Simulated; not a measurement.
## YbGe$_{2}$Pt$_{2}$, a known structure type with other elements, at an estimated volume

```
CELL_PARAMETERS angstrom
0.00000 4.33395 0.00000
4.33395 0.00000 0.00000
2.16698 2.16698 -5.05869
ATOMIC_POSITIONS crystal
Yb 0.00000 0.00000 0.00000
Ge 0.37500 0.37500 0.25000
Ge 0.62500 0.62500 0.75000
Pt 0.75000 0.25000 0.50000
Pt 0.25000 0.75000 0.50000
```

The numbers come from plane-wave PAW DFT: r2SCAN, no spin polarisation, 500 eV, 6×6×6 Γ-centred k points, fermi-dirac occupations (width 0.1 eV). Nothing was relaxed.

(1) Which element gives electrons and which takes them?

(2) What does the stress say?

(3) Metal or insulator?

(4) Are the atoms at rest?

Origin: a known structure type with other elements, at an estimated volume, so it need not be a known compound. Caveats: no spin polarisation, so a magnetic state may lie lower; f levels without a U or exact exchange are poorly placed.

Answers

(1) Bader charges in e: Yb +1.55, Ge +0.15, Pt -0.92. In the mean Yb gives up most and Pt takes most.

(2) The pressure is -2.2 GPa (compression positive), so with the atoms held at these fractions the cell would first shrink. The principal stresses -3.3, -1.7, -1.7 GPa differ, so its shape would change too.

(3) It is a metal, with about 3.5 states/eV a cell as the mean within 0.25 eV of the Fermi level, mostly Pt d (28 %), Yb f (27 %) and Ge p (23 %).

(4) Nearly at rest: the largest force is 0.029 eV/Å.

Run time: the run behind this (5 atoms in its input) needed 95 s on one thread (processor not recorded). The program was a development build.
